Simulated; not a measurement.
## Notes on LaSi₂Ir₃

```xyz
6
Lattice="3.0061 5.2068 0.0000 -3.0061 5.2068 0.0000 0.0000 0.0000 3.2244" Properties=species:S:1:pos:R:3 pbc="T T T"
Si   -0.0003    3.4714    0.0000
Si   -0.0003    6.9422    0.0000
Ir    0.0000    5.2068    1.6122
Ir    1.5031    2.6034    1.6122
Ir   -1.5031    2.6034    1.6122
La    0.0000    0.0000    0.0000
```

Level: PBE, with U = 6.1 eV and J = 0.5 eV on La f (all-electron-ortho-atomic projectors), spin-orbit coupling; 420 eV; 4×4×7 Γ-centred mesh; methfessel-paxton occupations (width 0.1279 eV); the program, fixed geometry.

The state carries no moments; the state need not be the lowest.

**Stress.** The pressure is 9.9 GPa (compression positive), so with the atoms held at these fractions the cell would first expand. The principal stresses -0.3, -0.3, 30.2 GPa differ, so its shape would change too.
**Charges.** Bader charges in e: La +1.46, Si +1.32, Ir -1.37. In the mean La gives up most and Ir takes most.
**Forces.** Nearly at rest: the largest force is 0.004 eV/Å.
**Electronic structure.** It is a metal, with about 2.5 states/eV a cell as the mean within 0.25 eV of the Fermi level, mostly Ir d (63 %) and Si p (13 %).

Origin: a known structure type with other elements, at an estimated volume, so it need not be a known compound. Caveats: started without moments under time reversal, so no moment could form; the k mesh is coarse if the cell is a metal.

Time and hardware: the run behind this (6 atoms in its input) needed 2.5 min on 2 threads (processor not recorded). The program was a development build.
